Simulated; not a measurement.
## What DFT gives for LiGaSiH

```xyz
4
Lattice="1.8597 3.2212 0.0000 -1.8597 3.2212 0.0000 0.0000 0.0000 4.4428" Properties=species:S:1:pos:R:3 pbc="T T T"
Li    0.0000    0.0000    0.0000
Ga    0.0002    4.2948    2.4409
H     0.0002    4.2948    4.0123
Si   -0.0002    2.1476    1.9744
```

Single point with r2SCAN, no spin polarisation. Cutoff 500 eV, PAW datasets, 10×10×8 Γ-centred k mesh, methfessel-paxton filling (width 0.2212 eV).

Task: Where is the largest force?

Result: The largest is on Si4: 1.36 eV/Å, components (0.00, 0.00, -1.36). It makes 102° with the line to a nearest neighbour, Ga2 at 2.20 Å.

Task: Give the Bader charges.

Result: Bader charges in e: Li +0.90, Ga -0.11, Si -0.27, H -0.51. In the mean Li gives up most and H takes most.

Task: What happens at the Fermi level?

Result: It is a metal, with about 1.9 states/eV a cell as the mean within 0.25 eV of the Fermi level, mostly Si p (67 %) and H s (12 %).

Task: Is it stable against the elements?

Result: 0.28 eV an atom against the elements' usual phases (free molecules for gases, crystals otherwise, with no correction for O₂ or N₂), so at this geometry it isn't bound against them. Relaxing would lower it.

Task: Describe some of the short contacts.

Result: Ga–H at 1.57 Å: least valence density 0.72 e/Å³ and ELF 0.51 there. Li–H at 2.19 Å: least valence density 0.06 e/Å³ and ELF 0.03 there. Both are smooth PAW fields, read partly inside the augmentation spheres.

Task: Is the cell too large or too small?

Result: The pressure is 17.7 GPa (compression positive), so with the atoms held at these fractions the cell would first expand; the forces are large, so a full relaxation may end otherwise. The principal stresses 7.3, 22.9, 22.9 GPa differ, so its shape would change too.

Origin: a known structure type with other elements, at an estimated volume, so it need not be a known compound. Caveats: wide smearing; atoms or cell far from equilibrium.

Run time: the run behind this (4 atoms in its input) took 61 s (wall time) on one thread (processor not recorded). The program was a development build.
